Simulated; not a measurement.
Runs of the program on TiMo. Symmetry: Pm-3m, No. 221, cubic system. The conventional cell has a = 3.165 Å, b = 3.165 Å, c = 3.165 Å, α = 90.00°, β = 90.00°, γ = 90.00°. Ti (site symmetry m-3m) has 8 Mo at 2.74 Å as nearest neighbours. Mo (site symmetry m-3m) is surrounded by 8 Ti at 2.74 Å. The cell was built by a generator and needn't be a form met in nature.

| task | level | spin | cell | cutoff (eV) | points for each segment of the path | gap on the mesh (eV) | pressure (GPa) | relaxed volume (Å³/atom) |
| --- | --- | --- | --- | --- | --- | --- | --- | --- |
| relaxation of cell and atoms | B3LYP | off | relaxed | 420 | - | none | 0.0 | 16.02 |
| relaxation of cell and atoms | HF | off | relaxed | 420 | - | none | 0.0 | 16.12 |
| relaxation of cell and atoms | HSEsol | off | relaxed | 420 | - | none | 0.0 | (b) |
| single point | r2SCANh | off | as given | 500 | - | none | -4.1 | - |
| band structure | HSE06 | off | as given | 420 | 4 | none | -3.8 | - |
| single point | HSE06 | SOC, no magnetisation | as given | 420 | - | none | -3.8 | - |
| band structure | HSEsol | off | as given | 420 | 4 | none | -8.2 | - |
| single point | r2SCAN0 | off | as given | 500 | - | none | (a) | - |

Alike in all rows: potentials or basis built-in PAW; k mesh 4 × 4 × 4; smearing fermi-dirac 0.05 eV; the mesh is coarse, so values aren't converged.

**Question.** Fill in the values left out.

**Answer.** (a) -6.6; (b) 15.10.

Caveats: all runs use coarse meshes; the PAW data sets come from PBE, with cores solved anew for the run's functional, which leaves a small shift of forces and pressure; the thresholds are loose for stress (some runs); the plane-wave basis is chosen anew once the cell has moved, so the energies of steps on either side of that aren't comparable (some runs).

A k mesh can miss the band edges, and rows without SOC leave out spin-orbit coupling on Mo.

A gap of «none» marks a metal or a gap under the smearing width.

Run times: 8 timed runs behind this (inputs of 2 atoms) needed 10 to 98 s of wall time each (median 35 s), on 2 threads of AMD EPYC 7R13 (Zen 3) or Arm Neoverse V1, plus one NVIDIA H100 GPU for 7 of the runs. For example: r2SCANh single point, 10 s on one NVIDIA H100 GPU, with 2 threads; HSEsol band structure, 22 s on one NVIDIA H100 GPU, with 2 threads; B3LYP cell relaxation, 48 s on one NVIDIA H100 GPU, with 2 threads; HSEsol cell relaxation, 98 s on one NVIDIA H100 GPU, with 2 threads. This isn't a like-for-like benchmark. The hosts were shared, and the program was a development build.
